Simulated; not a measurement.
AgF in the NiAs-type structure, relaxed with r2SCAN, was run in a PAW code under altered settings. All numbers are computed, without spin polarisation but where a row says otherwise.

```
CELL_PARAMETERS angstrom
3.16134 0.00000 0.00000
-1.58067 2.73780 0.00000
0.00000 0.00000 6.63204
ATOMIC_POSITIONS crystal
Ag 0.00000 0.00000 0.00000
Ag 0.00000 0.00000 0.50000
F 0.33333 0.66667 0.25000
F 0.66667 0.33333 0.75000
```

The base run's other keys:
```yaml
kpoints:
  mp_grid: { grid: [6, 6, 2] }
hamiltonian:
  xc: hse06
scf:
  occupations: { method: fermi_dirac, width: 0.02 }
  n_extra_bands: 5
```

It takes 17 iterations with 1115 plane waves at 420 eV and 14 k points, and leaves a mean stress of +3.17 GPa. The gap over this mesh is 1.291 eV. It ran on 4 threads of Arm Neoverse V2 (shared host).

Outcomes, with energy and stress as changes against the base:

| setting | outcome | ΔF (meV/atom) | Δ mean stress (GPa) | gap on the mesh (eV) | iterations | wall time |
| --- | --- | --- | --- | --- | --- | --- |
| PBE hybrid, exx coeff 0.2, unscreened | converged | – | 0.0 | 1.497 | 22 | 12 s |
| PBE hybrid, exx coeff 0.75, omega 0.2078 1/Å | converged | – | -2.2 | 5.466 | 30 | 16 s |
| basis.ecutwfc: 300 | converged, warned | +320 | +0.6 | 1.275 | 18 | 8.4 s |

A dash marks a value that wasn't obtained or can't be compared. Stress is positive in compression. The base took 10 s. The base's mesh is coarse for a hybrid, so its own values aren't converged.

- PBE hybrid, exx coeff 0.2, unscreened. That is 20 % exact exchange, at all ranges, against HSE06's 25 % screened at 0.208 1/Å. The mean stress moves by 0.0 GPa (single components by up to 0.4) and the gap on the mesh by +0.206 eV (to 1.497). Totals of different functionals aren't comparable.
- PBE hybrid, exx coeff 0.75, omega 0.2078 1/Å. That is 75 % exact exchange, screened with ω = 0.2078 1/Å, against HSE06's 25 % screened at 0.208 1/Å. The mean stress moves by -2.2 GPa (single components by up to 5.2) and the gap on the mesh by +4.175 eV (to 5.466). Totals of different functionals aren't comparable.
- basis.ecutwfc: 300. 697 plane waves in place of 1115. The free energy moves by +320 meV an atom, the mean stress by +0.6 GPa and the gap on the mesh by -0.016 eV (to 1.275). The basis is too small: these are errors of the cutoff. Warned: cutoff below recommended.

Spin-orbit coupling is left out.

The stress of a hybrid is loosely converged in these runs.

The meshes of the hybrids are coarse, so their gaps aren't converged to the digits shown.
